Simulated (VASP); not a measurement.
# InGaN2 (an interface model) in VASP: further runs, part 2 of 2

VASP 6.6.1.

**3. Relaxation of cell and atoms, PBE**

The input, INCAR:

```
SYSTEM = InGaN2
ALGO = Fast
EDIFF = 1E-6
EDIFFG = -0.02
ENCUT = 600
GGA = PE
IBRION = 2
ISIF = 3
ISMEAR = 0
KPAR = 8
LASPH = .True.
LATTICE_CONSTRAINTS = .FALSE. .FALSE. .TRUE.
LCHARG = .False.
LREAL = .False.
LWAVE = .False.
NELM = 100
NSW = 60
PREC = Accurate
SIGMA = 0.05
```

The input, KPOINTS:

```
k-points
0
Gamma
  8 5 3
  0 0 0
```

The input, POSCAR:

```
InGaN2
1.0
    3.3704729479      0.0000000000      0.0000000000
    0.0000000000      5.4601661756      0.0000000000
    0.0000000000      0.0000000000     11.7177513592
Ga N In
4 8 4
Direct
    0.0000000000      0.0000000000      0.1475712684
    0.5000000000      0.0000000000      0.3689281709
    0.5000000000      0.5000000000      0.0737856342
    0.0000000000      0.5000000000      0.2951425367
    0.0000000000      0.6220000000      0.1475712684
    0.5000000000      0.6220000000      0.3689281709
    0.5000000000      0.1220000000      0.0737856342
    0.0000000000      0.1220000000      0.2951425367
    0.0000000000      0.6220000000      0.6284758701
    0.5000000000      0.6220000000      0.9071189675
    0.5000000000      0.1220000000      0.5355948376
    0.0000000000      0.1220000000      0.8142379350
    0.0000000000      0.0000000000      0.6284758701
    0.5000000000      0.0000000000      0.9071189675
    0.5000000000      0.5000000000      0.5355948376
    0.0000000000      0.5000000000      0.8142379350
```

Potentials or basis: VASP PAW PBE potentials, release 64 (Ga_d, N, In_d).

Launch:

```
$ cat potpaw_PBE.64/Ga_d/POTCAR potpaw_PBE.64/N/POTCAR potpaw_PBE.64/In_d/POTCAR > POTCAR
$ mpirun -np 8 vasp_std > vasp.out
```

OUTCAR:

```text
SYSTEM = InGaN2
   EDIFF = 1E-6
   EDIFFG = -0.02
   ENCUT = 600
   GGA = PE
   IBRION = 2
   ISIF = 3
   ISMEAR = 0
   LASPH = .True.
   LREAL = .False.
   NELM = 100
   NSW = 60
   PREC = Accurate

 ion  position               nearest neighbor table
   1  0.000  0.000  0.148-   8 1.85   7 2.01   7 2.01   5 2.06  14 3.28  14 3.28
   2  0.500  0.000  0.369-   8 2.01   8 2.01  11 2.06   6 2.06  15 3.36  15 3.36
   3  0.500  0.500  0.074-   5 2.01   5 2.01  10 2.06   7 2.06  14 3.36  14 3.36
   4  0.000  0.500  0.295-   5 1.85   6 2.01   6 2.01   8 2.06  15 3.28  15 3.28
   5  0.000  0.622  0.148-   4 1.85   3 2.01   3 2.01   1 2.06
   6  0.500  0.622  0.369-   4 2.01   4 2.01  15 2.06   2 2.06
   7  0.500  0.122  0.074-   1 2.01   1 2.01  14 2.06   3 2.06
   8  0.000  0.122  0.295-   1 1.85   2 2.01   2 2.01   4 2.06
   9  0.000  0.622  0.628-  13 2.06  15 2.11  15 2.11  16 2.28
  10  0.500  0.622  0.907-   3 2.06  14 2.06  16 2.11  16 2.11
[... 492 lines left out ...]

 E-fermi :   6.1038     XC(G=0): -11.0301

 val. band max:        5.9730347881   @ k =   0.0000   0.0000   0.0000
 cond. band min:       6.2323793192   @ k =   0.0000   0.0000   0.0000
 fundamental gap:      0.2593445310
 Fermi energy:         6.1037857809

 k-point     1 :       0.0000    0.0000    0.0000
  band No.  band energies     occupation
      1      -9.4200      2.00000
      2      -9.1445      2.00000
      3      -9.0664      2.00000
      4      -9.0523      2.00000
      5      -8.9670      2.00000
      6      -8.9273      2.00000
[... 2077 lines left out ...]
     83      12.0681      0.00000
     84      12.2838      0.00000

 [... further k-points ...]

 [bands above 84 left out]

------------------------ aborting loop because EDIFF is reached ----------------------------------------

  FORCE on cell =-STRESS in cart. coord.  units (eV):
  Direction    XX          YY          ZZ          XY          YZ          ZX
  --------------------------------------------------------------------------------------
  -------------------------------------------------------------------------------------
  Total        1.1998260      0.3071235     -0.0733327      0.0000000      0.0000000      0.0000000
  in kB        8.7423474      2.2378084     -0.5343277      0.0000000      0.0000000      0.0000000
  external PRESSURE =       3.4819427 kB  Pullay stress =       0.0000000 kB
[... 31 lines left out ...]
  FREE ENERGIE OF THE ION-ELECTRON SYSTEM (eV)
  ---------------------------------------------------
  free  energy   TOTEN  =       -90.5874640069 eV

  energy  without entropy=      -90.5874633639  energy(sigma->0) =      -90.58746369

 reached required accuracy - stopping structural energy minimisation
```

Run time: 47 min. Hardware: 8 MPI ranks of Intel Xeon Platinum 8488C (Sapphire Rapids), shared host; peak memory 0.78 GiB.

Results:

- Free energy: -90.5875 eV
- Relaxed volume: 13.74 Å³/atom
- Relaxed cell: a = 3.370 Å, b = 5.460 Å, c = 11.948 Å, α = 90.00°, β = 90.00°, γ = 90.00°
- Space group after relaxing (to 0.05 Å): Pmc2_1 (No. 26)
- Energy gained by relaxing: 56.7 meV/atom
- Ionic steps: 28
- Pressure after relaxing: 0.3 GPa
- Largest force after relaxing: 0.017 eV/Å
- Band gap on the k mesh: 0.26 eV, direct

Forces in eV/Å, atoms in the order of the input:
```
Ga   0.000  0.008  0.005
Ga   0.000 -0.004 -0.008
Ga   0.000 -0.004  0.008
Ga   0.000  0.008 -0.005
N    0.000  0.014 -0.010
N    0.000  0.007 -0.006
N    0.000  0.007  0.006
N    0.000  0.014  0.010
N    0.000 -0.006 -0.011
N    0.000  0.003 -0.014
N    0.000  0.003  0.014
N    0.000 -0.006  0.011
In   0.000 -0.011 -0.010
In   0.000 -0.011 -0.002
In   0.000 -0.011  0.002
In   0.000 -0.011  0.010
```

Step by step:
```
step  energy change (eV)  largest force (eV/Å)  pressure (GPa)  volume (Å³)
   1              0.0000                1.8459            5.94       215.65
   2             -0.7025                0.9673           -0.61       221.79
   3             -0.7524                0.9881            0.34       220.42
   4             -0.8727                0.3846            0.89       219.08
   5             -0.8731                0.3975            0.72       219.15
   6             -0.8913                0.1399            0.11       219.73
   7             -0.8920                0.1178            0.26       219.82
   8             -0.8918                0.1644            0.26       219.99
   9             -0.8921                0.1245            0.87       219.87
  10             -0.8921                0.1395            0.58       219.93
  11             -0.8973                0.1061            0.08       220.27
  12             -0.8974                0.1052            0.21       220.31
  13             -0.9005                0.0581            0.13       220.01
  14             -0.9008                0.0861            0.41       219.77
  15             -0.9027                0.0782            0.72       219.69
  16             -0.9033                0.0859            0.67       219.64
  17             -0.9032                0.1208            0.85       219.53
  18             -0.9035                0.0962            0.57       219.60
  19             -0.9056                0.0563            0.74       219.74
  20             -0.9057                0.1002            0.47       219.85
  21             -0.9058                0.0798            0.76       219.81
  22             -0.9066                0.0321            0.32       220.08
  23             -0.9066                0.0322            0.28       220.11
  24             -0.9071                0.0506            0.49       219.96
  25             -0.9071                0.0422            0.30       219.99
  26             -0.9071                0.0436            0.40       219.98
  27             -0.9071                0.0437            0.38       219.98
  28             -0.9074                0.0166            0.35       219.89
```

Final structure:
```
Ga N In
1.0
     3.37047    0.00000    0.00000
     0.00000    5.46017    0.00000
     0.00000    0.00000   11.94824
Ga N In
4 8 4
Direct
  0.00000 0.00360 0.14714
  0.50000 0.00254 0.37452
  0.50000 0.50254 0.06819
  0.00000 0.50360 0.29557
  0.00000 0.63193 0.14033
  0.50000 0.63434 0.36613
  0.50000 0.13434 0.07658
  0.00000 0.13193 0.30238
  0.00000 0.60710 0.63796
  0.50000 0.60598 0.91190
  0.50000 0.10598 0.53081
  0.00000 0.10710 0.80475
  0.00000 0.00135 0.63136
  0.50000 0.00116 0.90452
  0.50000 0.50116 0.53819
  0.00000 0.50135 0.81136
```

Caveat: spin-orbit coupling is left out, which moves the levels of the heavy elements.

**4. Electrostatic potential, PBE**

This run uses another cell than the first one, of 13.74 Å³/atom, 1.020 times its volume.

The input, INCAR:

```
SYSTEM = InGaN2
ALGO     = Fast           ! electronic algorithm
EDIFF    = 1E-6           ! SCF threshold, eV
ENCUT    = 520            ! plane-wave cutoff, eV
GGA      = PE             ! functional
ISIF     = 2              ! what is computed and relaxed
ISMEAR   = 0              ! smearing method
KPAR     = 8            
LASPH    = .True.         ! aspherical terms in the spheres
LCHARG   = .True.         ! write CHGCAR
LREAL    = .False.        ! projectors in reciprocal space
LVHAR    = .True.       
LWAVE    = .False.        ! write WAVECAR
NELM     = 100            ! most SCF steps
PREC     = Accurate       ! precision mode
SIGMA    = 0.05           ! smearing width, eV
```

KPOINTS is that of step 3.

The input, POSCAR:

```
InGaN2                                  
1.0
    3.3704729479      0.0000000000      0.0000000000
    0.0000000000      5.4601661756      0.0000000000
    0.0000000000      0.0000000000     11.9482439313
  Ga              N               In            
     4     8     4
Direct
     0.0000000000000000    0.0036012774238794    0.1471437215677717
     0.5000000000000000    0.0025439364821016    0.3745218874367882
     0.5000000000000000    0.5025439364821017    0.0681919176632105
     0.0000000000000000    0.5036012774238793    0.2955700835322269
     0.0000000000000000    0.6319280376351482    0.1403297917547888
     0.5000000000000000    0.6343411053038942    0.3661317859195866
     0.5000000000000000    0.1343411053038944    0.0765820191804121
     0.0000000000000000    0.1319280376351481    0.3023840133452097
     0.0000000000000000    0.6071024443429491    0.6379608604855893
     0.5000000000000000    0.6059763864317093    0.9119012573898244
     0.5000000000000000    0.1059763864317094    0.5308125477101742
     0.0000000000000000    0.1071024443429491    0.8047529446144093
     0.0000000000000000    0.0013474282876952    0.6313563200918586
     0.5000000000000000    0.0011593840926224    0.9045197789268548
     0.5000000000000000    0.5011593840926222    0.5381940261731438
     0.0000000000000000    0.5013474282876951    0.8113574850081400
```

Potentials or basis: VASP PAW PBE potentials, release 64 (Ga_d, N, In_d).

Launch:

```
$ cat potpaw_PBE.64/Ga_d/POTCAR potpaw_PBE.64/N/POTCAR potpaw_PBE.64/In_d/POTCAR > POTCAR
$ mpirun -np 8 vasp_std > vasp.out
```

OUTCAR:

```text
SYSTEM = InGaN2
   EDIFF = 1E-6
   ENCUT = 520
   GGA = PE
   ISIF = 2
   ISMEAR = 0
   LASPH = .True.
   LREAL = .False.
   NELM = 100
   PREC = Accurate

 ion  position               nearest neighbor table
   1  0.000  0.004  0.147-   8 1.98   7 2.02   7 2.02   5 2.03  14 3.35  14 3.35
   2  0.500  0.003  0.375-  11 1.95   6 2.01   8 2.02   8 2.02  15 3.35  15 3.36
   3  0.500  0.503  0.068-  10 1.95   7 2.01   5 2.02   5 2.02  14 3.35  14 3.36
   4  0.000  0.504  0.296-   5 1.98   6 2.02   6 2.02   8 2.03  15 3.35  15 3.35
   5  0.000  0.632  0.140-   4 1.98   3 2.02   3 2.02   1 2.03
   6  0.500  0.634  0.366-   2 2.01   4 2.02   4 2.02  15 2.18
[... 2339 lines left out ...]
  in kB       10.5323933      3.9396455      0.6887595      0.0000000      0.0000000      0.0000000
  external PRESSURE =       5.0535994 kB  Pullay stress =       0.0000000 kB

 VOLUME and BASIS-vectors are now :
 -----------------------------------------------------------------------------
  energy-cutoff  :      520.00
  volume of cell :      219.89
      direct lattice vectors                 reciprocal lattice vectors
     3.370472948  0.000000000  0.000000000     0.296694267  0.000000000  0.000000000
     0.000000000  5.460166176  0.000000000     0.000000000  0.183144609  0.000000000
     0.000000000  0.000000000 11.948243931     0.000000000  0.000000000  0.083694307

 POSITION                                       TOTAL-FORCE (eV/Angst)
 -----------------------------------------------------------------------------------
      0.00000      0.01966      1.75811         0.000000      0.009928      0.004280
      1.68524      0.01389      4.47488         0.000000     -0.003632     -0.008206
      1.68524      2.74397      0.81477         0.000000     -0.003632      0.008206
      0.00000      2.74975      3.53154         0.000000      0.009928     -0.004280
      0.00000      3.45043      1.67669         0.000000      0.012896     -0.009552
      1.68524      3.46361      4.37463         0.000000      0.007283     -0.005482
[... 8 lines left out ...]
      1.68524      2.73641      6.43047         0.000000     -0.011559      0.003777
      0.00000      2.73744      9.69430         0.000000     -0.012163      0.009692
 -----------------------------------------------------------------------------------
    total drift:                                0.000000      0.002265     -0.000407

  FREE ENERGIE OF THE ION-ELECTRON SYSTEM (eV)
  ---------------------------------------------------
  free  energy   TOTEN  =       -90.5806531439 eV

  energy  without entropy=      -90.5806524619  energy(sigma->0) =      -90.58065280
```

OSZICAR:

```text
N       E                     dE             d eps       ncg     rms          rms(c)
DAV:   1     0.205533654242E+04    0.20553E+04   -0.62187E+04  5544   0.272E+03
DAV:   2     0.440021480848E+03   -0.16153E+04   -0.15408E+04  5160   0.796E+02
DAV:   3    -0.378805548355E+02   -0.47790E+03   -0.45058E+03  5892   0.306E+02
DAV:   4    -0.104011368048E+03   -0.66131E+02   -0.64650E+02  6604   0.110E+02
[... 20 lines left out ...]
RMM:  25    -0.905806525324E+02   -0.50322E-05   -0.38753E-05  5391   0.143E-02    0.720E-02
RMM:  26    -0.905806545789E+02   -0.20464E-05   -0.24550E-05  5168   0.119E-02    0.684E-02
RMM:  27    -0.905806541304E+02    0.44850E-06   -0.15808E-05  5313   0.103E-02    0.582E-02
RMM:  28    -0.905806539139E+02    0.21647E-06   -0.10199E-05  4995   0.828E-03    0.520E-02
RMM:  29    -0.905806531439E+02    0.76995E-06   -0.75768E-06  5140   0.665E-03
   1 F= -.90580653E+02 E0= -.90580653E+02  d E =-.682086E-06
```

Run time: 3.2 min. Hardware: 8 MPI ranks of Intel Xeon Platinum 8488C (Sapphire Rapids), shared host; peak memory 0.61 GiB.

Results:

```
Free energy            : -90.5807 eV
Pressure               : 0.5 GPa
Largest force          : 0.016 eV/Å
Band gap on the k mesh : 0.26 eV, direct
```

Forces on the atoms (eV/Å):
```
Ga   0.000  0.010  0.004
Ga   0.000 -0.004 -0.008
Ga   0.000 -0.004  0.008
Ga   0.000  0.010 -0.004
N    0.000  0.013 -0.010
N    0.000  0.007 -0.005
N    0.000  0.007  0.005
N    0.000  0.013  0.010
N    0.000 -0.005 -0.009
N    0.000  0.002 -0.014
N    0.000  0.002  0.014
N    0.000 -0.005  0.009
In   0.000 -0.012 -0.010
In   0.000 -0.012 -0.004
In   0.000 -0.012  0.004
In   0.000 -0.012  0.010
```

Caveat: spin-orbit coupling is left out, which moves the levels of the heavy elements.

**5. Summary**

```tsv
task	cell	cutoff (eV)	gap on the mesh (eV)	pressure (GPa)	largest force (eV/Å)
electrostatic potential	Pmc2_1, 13.48 Å³/atom	520	0.22	6.0	1.85
relaxation of cell and atoms	relaxed	600	0.26	0.3	0.02
electrostatic potential	Pmc2_1, 13.74 Å³/atom	520	0.26	0.5	0.02
```

Alike in all rows: level PBE; potentials or basis VASP PAW PBE potentials, release 64 (Ga_d, N, In_d); no spin polarisation; k mesh 8 × 5 × 3; smearing gaussian 0.05 eV.

Caveats: spin-orbit coupling is left out, which moves the levels of the heavy elements.

Total energies depend on the potentials used, so only differences within one code and one set of settings carry meaning.
